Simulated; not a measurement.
## Two states of HfVF₆

```
F V Hf
1.0
    -0.00248    3.93139    3.92775
     3.93026    0.00184    3.92342
     3.93072    3.92753    0.00138
F V Hf
6 1 1
Direct
  0.25317 0.28755 0.73279
  0.78136 0.74992 0.22811
  0.77455 0.24113 0.23906
  0.25083 0.76148 0.75072
  0.22095 0.74936 0.28115
  0.74457 0.24986 0.74273
  0.50544 0.55495 0.47618
  0.01117 0.00459 0.99343
```

Single point with r2SCAN. Cutoff 500 eV, PAW datasets, 4×4×4 (shifted by 0.5, 0, 0.5 steps) k mesh, fermi-dirac filling (width 0.1 eV).

State A: V7 up (collinear spin). State B: no moments (no spin polarisation).

Task: Compare the two self-consistent states.

Result: State A is lower by 323.9 meV an atom at zero smearing; in free energy at this smearing B lies +302.9 meV an atom from A.

| state | free energy (meV/atom) | largest moment in a small sphere (μB) | net moment (μB/cell) | gap on mesh (eV) | pressure (GPa) | largest force (eV/Å) |
| --- | --- | --- | --- | --- | --- | --- |
| A | 0.0 | 2.03 | 3.00 | 1.88 | 12.7 | 3.89 |
| B | 302.9 | 0.00 | 0.00 | metal | 11.2 | 3.80 |

Origin: a strained cell with displaced atoms, so it need not be a known compound. Caveats: an odd or shifted mesh can miss the band edges, so this level's true gap may be smaller; atoms or cell far from equilibrium; odd electron count without spin polarisation, so a magnetic state may lie lower; the Fermi level lies in a narrow band between gaps, which spin or distortion may split; correlation that this level lacks may open a gap in such a compound; the k mesh is coarse if the cell is a metal.

Timing: of two timed runs behind this (inputs of 8 atoms), the shorter took 2.3 min of wall time and the longer 3.5 min, on one thread (processor not recorded). The program was a development build.
